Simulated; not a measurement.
# AgRhO2 (delafossite structure)

Computed with an electronic-structure code (plane waves, PAW, 420 eV cutoff): PBEsol, scalar-relativistic, no spin polarisation, Γ-centred 12×12×12 mesh, 0.05 eV Gaussian smearing. The datasets are the program's generated set soft_2.

```cif
data_structure
_symmetry_space_group_name_H-M 'P 1'
_symmetry_Int_Tables_number 1
_cell_length_a 6.4382
_cell_length_b 6.4382
_cell_length_c 6.4382
_cell_angle_alpha 27.435
_cell_angle_beta 27.435
_cell_angle_gamma 27.435
_cell_volume 50.00
loop_
_atom_site_label
_atom_site_type_symbol
_atom_site_fract_x
_atom_site_fract_y
_atom_site_fract_z
_atom_site_occupancy
Ag1 Ag 0.00000 0.00000 0.00000 1
Rh1 Rh 0.50000 0.50000 0.50000 1
O1 O 0.11277 0.11277 0.11277 1
O2 O 0.88723 0.88723 0.88723 1
```

The start was a prototype's sites filled with these elements, not a measured cell.

The cell above was scaled in volume, and shape and atoms were relaxed at each volume within its symmetry. Energies are counted from the cell above.

The cell is relaxed to zero pressure at this level.

```json
{"V (Å³/atom)": "12.00", "ΔE (meV/atom)": "10.9", "P (GPa)": "7.2", "gap on the mesh (eV)": "0.48"}
{"V (Å³/atom)": "12.25", "ΔE (meV/atom)": "2.6", "P (GPa)": "3.4", "gap on the mesh (eV)": "0.47"}
{"V (Å³/atom)": "12.50", "ΔE (meV/atom)": "0.0", "P (GPa)": "0.0", "gap on the mesh (eV)": "0.45"}
{"V (Å³/atom)": "12.75", "ΔE (meV/atom)": "2.4", "P (GPa)": "-3.1", "gap on the mesh (eV)": "0.43"}
{"V (Å³/atom)": "13.00", "ΔE (meV/atom)": "9.5", "P (GPa)": "-5.9", "gap on the mesh (eV)": "0.38"}
```

(1) What do the points give for the equilibrium volume, the bulk modulus and its pressure derivative (third-order Birch–Murnaghan)?

Answer:

(1) V0 = 12.50 Å³/atom, B0 = 162 GPa, B0′ = 4.3.

B0·V0 = 162.4 GPa × 12.50 Å³ = 12.67 eV/atom sets the scale: near the minimum ΔE ≈ ½ B0 V0 x², with x = V/V0 − 1, and a pressure of 1.6 GPa squeezes the volume by about 1 %. At the ends of the curve: x = −4.0 % predicts 10.1 meV/atom and the run gives 10.9; x = +4.0 % predicts 10.1 meV/atom and the run gives 9.5. The curve is steeper than the parabola on the compressed side and flatter on the expanded side: the bulk modulus rises with pressure.

Wall-clock times with 4 atoms in the input, where recorded: PBEsol fixed-volume relaxation (4 runs), 28 to 31 s each; PBEsol single point, 30 s. They ran on 4 threads (processor not recorded). Each time covers all that its run computed. The program was a development build.
